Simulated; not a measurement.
**¹⁷O NMR of the central transition in CeSiO4 under strain**

Cell: a COD entry, relaxed with PBE at fixed cell and then changed (equal xy, yz and zx engineering shear strains of -3 %).

```xyz
12
Lattice="-3.5768 3.4839 3.0976 3.4839 -3.5768 3.0976 3.4725 3.4725 -3.2020" Properties=species:S:1:pos:R:3 pbc="T T T"
Ce   -0.0754    3.4550    1.4967
Ce    0.0000    0.0000    0.0000
Si    3.4550   -0.0754    1.4967
Si   -0.0465   -0.0465    3.0976
O     3.4606    2.1857   -1.1314
O     4.7267   -0.0786    0.4319
O    -0.0496    1.2252    2.0329
O     2.2147   -0.0409    0.4696
O     3.4204    1.1649    2.5237
O     1.1938   -0.0810    4.1247
O     3.4581   -1.3471    2.5614
O     2.1543    3.4292    0.9604
```

Atoms are numbered from 1 in the order listed; like atoms form one site, named after its first atom.

The numbers come from a DFT calculation (PBE, plane waves and PAW, scalar-relativistic, 420 eV cutoff, Γ-centred 5×5×5 k-points, Fermi–Dirac smearing 0.02 eV).

¹⁷O has I = 5/2 and Q = -25.58 mb (Pyykkö 2018); at 7.05 T its Larmor frequency is ν₀ = 40.7 MHz. Only the quadrupole interaction is simulated: positions count from each site's isotropic chemical shift, and J coupling is left out, as are shift anisotropy and dipolar coupling, which fast spinning averages.

(1) Simulate the second-order pattern (fast magic-angle spinning, Gaussian broadening 0.1 kHz) of site O6 (1 Si at 1.66 Å, 2 Ce at 2.29–2.37 Å).

Answers

(1) The calculation gives C_Q = -2.88 MHz and η = 0.48, so ν_Q = 0.432 MHz and the centre of gravity lies at -32.3 ppm (-1.31 kHz).

(offset (kHz), height): (-3.325, 0), (-3.216, 1), (-3.106, 8), (-2.997, 9), (-2.887, 9), (-2.778, 9), (-2.668, 9), (-2.559, 11), (-2.449, 24), (-2.340, 31), (-2.230, 34), (-2.121, 37), (-2.011, 41), (-1.902, 48), (-1.792, 80), (-1.683, 100), (-1.573, 77), (-1.464, 70), (-1.354, 68), (-1.245, 69), (-1.135, 74), (-1.026, 90), (-0.916, 94), (-0.807, 72), (-0.697, 62), (-0.588, 55), (-0.478, 51), (-0.369, 47), (-0.259, 44), (-0.150, 30), (-0.040, 3), (0.069, 0)

At O6 V_zz points along its shortest bond, to Si (within 4°).

Without spin–orbit coupling the gradients at and beside Ce can be off by some per cent, at some sites by more. At this changed cell the PBE pressure is 7 GPa. The atoms aren't relaxed in the changed cell (largest force 1.1 eV/Å).

Hardware: 1 thread of Arm Neoverse V2 (aarch64; 8 cores open to the job, memory cap 2.5 GiB, no GPU), a shared host with a load of 0.7 a core. Wall time 37 s, CPU time 37 s, peak memory 0.62 GiB.
